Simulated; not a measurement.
A plane-wave DFT run (scalar-relativistic PAW potentials unless the input names others): input and command.

```yaml
crystal:
  lattice:
    - [4.1894751466, 0.0, 0.0]
    - [-2.0947375733, 3.6281919055, 0.0]
    - [0.0, 0.0, 3.938570506]
  atoms:
    - { symbol: Sc, position: [0.0, 0.0, 0.0] }
    - { symbol: Re, position: [0.3333333333, 0.6666666667, 0.5] }
    - { symbol: Re, position: [0.6666666667, 0.3333333333, 0.5] }
basis:
  ecutwfc: "350 eV"
kpoints:
  mp_grid: { grid: [12, 12, 12] }
hamiltonian:
  xc: pbe
scf:
  occupations: { method: tetrahedron }
  convergence: { dr2_threshold: 1.0e-05 }
output:
  forces: true
  eigenvalues: true
  stress: true
```

```bash
dft run input.yaml --threads 1 --pin off --max-ram 2560MiB --backend cpu --events-out ev --progress --plain --runs-dir out
```

Abridged log:
```
Warning: output.forces, output.stress, relax.cell or npt_langevin: where a Kohn–Sham band that disperses or a degenerate level is filled in part under the method tetrahedron, the forces or the stress that this run publishes need not agree with its energy (scf.occupations.method in the input reference, under Limitations); prefer a smearing scheme for the forces or the stress
Warning: basis.ecutwfc = 350 eV is below the records' recommended 420 eV, and the density's cutoff is lower with it unless basis.ecutrho_ratio is high enough to keep the records' density cutoff: compare with a run at a higher cutoff
Warning: scf.convergence.dr2_threshold = 1e-5 eV is looser than this run's default, which is 1e-7 eV or tighter. The error in the forces grows as the threshold's square root, so leave the key out unless less accurate forces are enough
Warning: output.stress: scf.convergence.dr2_threshold = 1e-5 eV is looser than the 3e-10 eV advised for a printed stress (1e-10 eV for each atom of the cell: 3). ...
Basis set: ecut = 350 eV, 889 PW (Γ), exchange–correlation on 54×54×50 points (8 copies of the dense FFT grid, shifted against one another)
Bands: 25, of which v1, the nominal top of the filled ones, is band 21 counted from 1 (20 counted from 0)
Symmetry: 24 space group operations
k-points: 133 of 1728
SCF iter   1: F=—  HF=-23870.763374 eV  |F-HF|=—  |Δ(HF+E_count)|=         —  Δρ=1.44e-2  dr2=1.76e-1  ethr=1.77e-3  ⟨swp⟩=4.2  Hψ=11676  notcnv=0
SCF iter   2: F=—  HF=-23870.737912 eV  |F-HF|=—  |Δ(HF+E_count)|=   2.55e-2  Δρ=6.76e-3  dr2=1.73e-2  ethr=4.28e-4  ⟨swp⟩=2.0  Hψ=4911  notcnv=0  defer=15
SCF iter   3: F=—  HF=-23870.735384 eV  |F-HF|=—  |Δ(HF+E_count)|=   2.53e-3  Δρ=2.80e-3  dr2=4.03e-3  ethr=4.22e-5  ⟨swp⟩=2.4  Hψ=4243  notcnv=0  defer=15
SCF iter   4: F=—  HF=-23870.734890 eV  |F-HF|=—  |Δ(HF+E_count)|=   4.94e-4  Δρ=5.46e-4  dr2=2.79e-4  ethr=9.82e-6  ⟨swp⟩=2.3  Hψ=5122  notcnv=0  defer=15
SCF iter   5: F=—  HF=-23870.734865 eV  |F-HF|=—  |Δ(HF+E_count)|=   2.50e-5  Δρ=1.19e-4  dr2=1.24e-5  ethr=6.81e-7  ⟨swp⟩=2.1  Hψ=5034  notcnv=0  defer=15
SCF iter   6: F=-23870.734870 eV  HF=-23870.734871 eV  |F-HF|=6.12e-7  |Δ(HF+E_count)|=   5.21e-6  Δρ=2.94e-5  dr2=1.01e-6  ethr=2.44e-8  ⟨swp⟩=4.2  Hψ=10452  notcnv=0
SCF 1 converged in 6 iterations: F = -23870.734870 eV  dr2 = 1.01e-6
SCF converged after 6 iterations
Stability not checked: this state was not tested for a lower state beside it, because cold or Methfessel-Paxton smearing, or corrected tetrahedra, fill the levels in a way that the test cannot read (fill_not_monotonic; see scf.lower_state_search)
Free energy (F): -23870.734870 eV
Harris-Foulkes:  -23870.734871 eV  (|F-HF|=6.12e-7)
Internal energy: -23870.734844 eV  (E = F + TS)
E sigma→0 (E₀):  -23870.734870 eV
Entropy (-TS):   -0.000026 eV (-0.009 meV/atom)
Fermi energy:    15.089498 eV
--- Forces (eV/Å), atoms counted from 1 ---
  atom   1  Sc     0.00000000     0.00000000     0.00000000
  atom   2  Re     0.00000000     0.00000000     0.00000000
  atom   3  Re     0.00000000     0.00000000     0.00000000
--- Stress (GPa, compression-positive) ---
       -0.033041       0.000000       0.000000
        0.000000      -0.033041       0.000000
        0.000000       0.000000       0.289499
  P = ⅓ Tr σ = 0.0745 GPa (0.745 kbar)
```

Apart from outputs, empty bands and the relaxation, which only the reference makes, the input differs from a reference run on usual settings in scf.convergence.dr2_threshold: not typed → 1e-05; scf.occupations.width: 0.1 → not typed; scf.occupations.method: "gaussian" → "tetrahedron"; basis.ecutwfc: 420 → "350 eV". The reference, at the same geometry, ended its own course with pressure 0.00 GPa, largest force 0.000 eV/Å, no gap on the mesh. This run converged in 6 SCF iterations with an energy at zero smearing 7.10 meV/atom above the reference's, pressure 0.07 GPa, largest force 0.000 eV/Å, no gap on the mesh. Its SCF threshold and cutoff are looser than usual, and the result moved.

Time: 5.5 s on 1 thread of Arm Neoverse V2, with other jobs on the host, peak memory 0.39 GiB.